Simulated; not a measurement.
Computed with an electronic-structure code, DFT PBE, scalar-relativistic, plane waves, PAW. All cells share a 420 eV cutoff and Γ-centred k meshes spaced at most about 0.3 Å⁻¹ (2π included). No spin polarisation.

Temperature and zero-point effects are left out.

Compare these two cells of ZnCd2SeS2, each relaxed at this level.

A.

```xyz
6
Lattice="-2.0599 2.0599 8.8585 2.0599 -2.0599 8.8585 2.0599 2.0599 -8.8585" Properties=species:S:1:pos:R:3 pbc="T T T"
Zn    0.0000    0.0000    0.0000
Cd    0.0000    0.0000    6.0949
Cd    0.0000    0.0000   11.6221
Se    2.0599    0.0000    4.4293
S     0.0000    2.0599    1.2378
S     0.0000    2.0599    7.6207
```

B.

```xyz
12
Lattice="6.1764 -3.5948 0.0000 6.1764 3.5948 0.0000 0.0000 0.0000 6.7789" Properties=species:S:1:pos:R:3 pbc="T T T"
Zn    6.1764   -2.3484    6.7073
Zn    6.1764    2.3484    3.3179
Cd    4.1029    1.1866    0.0489
Cd    4.1029   -1.1866    3.4383
Cd    8.2498    1.1866    0.0489
Cd    8.2498   -1.1866    3.4383
Se    6.1764    2.5224    5.8081
Se    6.1764   -2.5224    2.4187
S     4.2152   -1.2460    6.0072
S     8.1376   -1.2460    6.0072
S     4.2152    1.2460    2.6178
S     8.1376    1.2460    2.6178
```

**Question.** Which would you expect to be lower, and how large is the difference?

**Answer.** B is lower, by 10 meV/atom. A has space group I-4m2 (No. 119), 25.1 Å³/atom and a gap of 0.94 eV on its mesh; B has space group Cmc2_1 (No. 36), 25.1 Å³/atom and a gap of 1.11 eV. In A, around Zn lie 4 S at 2.40 Å; Cd is surrounded by 2 S at 2.56 Å and 2 Se at 2.65 Å; Se has 4 Cd at 2.65 Å; S has 2 Zn at 2.40 Å and 2 Cd at 2.56 Å. In B, Zn has 2 S at 2.36 Å and 2 Se at 2.49–2.50 Å; around Cd lie 3 S at 2.57 Å and 1 Se at 2.67 Å; around Se lie 2 Zn at 2.49–2.50 Å and 2 Cd at 2.67 Å; S is surrounded by 1 Zn at 2.36 Å and 3 Cd at 2.57 Å. Both come from invented guesses.

Kohn–Sham gaps at this level usually fall short of measured ones. Cells relaxed within their symmetry can be saddle points.
